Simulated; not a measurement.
Level of theory: DFT PBE, scalar-relativistic, plane waves, PAW. Cutoff 420 eV, Γ-centred meshes of about 0.25 Å⁻¹ or finer for metals and 0.3 Å⁻¹ for insulators (2π included), Gaussian smearing. No spin polarisation.

Temperature and zero-point effects are left out.

Compare these two cells of LaScO₃, each relaxed at this level.

A.

```cif
data_structure
_symmetry_space_group_name_H-M 'Pm'
_symmetry_Int_Tables_number 6
_cell_length_a 4.1588
_cell_length_b 3.8332
_cell_length_c 5.8598
_cell_angle_alpha 90.000
_cell_angle_beta 109.798
_cell_angle_gamma 90.000
_cell_volume 87.89
loop_
_atom_site_label
_atom_site_type_symbol
_atom_site_symmetry_multiplicity
_atom_site_Wyckoff_symbol
_atom_site_fract_x
_atom_site_fract_y
_atom_site_fract_z
_atom_site_occupancy
La1 La 1 a 0.73901 0.00000 0.07080 1
Sc1 Sc 1 b 0.42056 0.50000 0.44889 1
O1 O 1 a 0.34085 0.00000 0.28198 1
O2 O 1 b 0.87176 0.50000 0.34583 1
O3 O 1 b 0.59241 0.50000 0.80080 1
```

B.

```cif
data_structure
_symmetry_space_group_name_H-M 'Imma'
_symmetry_Int_Tables_number 74
_cell_length_a 5.7483
_cell_length_b 8.1848
_cell_length_c 5.7562
_cell_angle_alpha 90.000
_cell_angle_beta 90.000
_cell_angle_gamma 90.000
_cell_volume 270.82
loop_
_atom_site_label
_atom_site_type_symbol
_atom_site_symmetry_multiplicity
_atom_site_Wyckoff_symbol
_atom_site_fract_x
_atom_site_fract_y
_atom_site_fract_z
_atom_site_occupancy
La1 La 4 e 0.50000 0.25000 0.01819 1
Sc1 Sc 4 a 0.00000 0.00000 0.00000 1
O1 O 8 g 0.75000 0.43772 0.25000 1
O2 O 4 e 0.00000 0.25000 0.89040 1
```

Problem. Which is lower in energy, and by how much?

Solution. B is lower, by 80 meV/atom. A has space group Pm (No. 6), 17.6 Å³/atom and a gap of 3.71 eV on its mesh; B has space group Imma (No. 74), 13.5 Å³/atom and a gap of 3.92 eV. Counting O atoms around La and Sc (those within 1.25 times the shortest such distance or 1.15 times the sum of covalent radii, 1.27 where that leaves under three; a plus sign parts nearer from farther groups), A has La 6, Sc 1+4 and B has La 5+2, Sc 6. The denser one is the lower, and pressure would at first widen the difference. Both come from trial cells of a structure search. The part of the Crystallography Open Database at hand lists LaScO3 in space group No. 62, which no cell shown has.

Kohn–Sham gaps at this level usually fall short of measured ones. B has imaginary phonons (to 85i cm⁻¹), so it is a saddle point at this level. A kick in its own cell came back all the same. With atoms moved at random, A came back.

Wall time of the runs, where recorded: PBE cell relaxation (2 runs, 5 to 10 atoms), 41 s to 2.2 min each on one thread; PBE phonon run, 19 min on 3 threads. They ran on Intel Xeon 6975P-C (Granite Rapids). Launch command of the longest: `dft run input.yaml --threads 3 --pin off --max-ram 7680MiB --backend cpu --events-out ev --progress --plain --runs-dir out`. The times give a sense of scale, and aren't a controlled comparison. The hosts were shared, and the program was a development build.
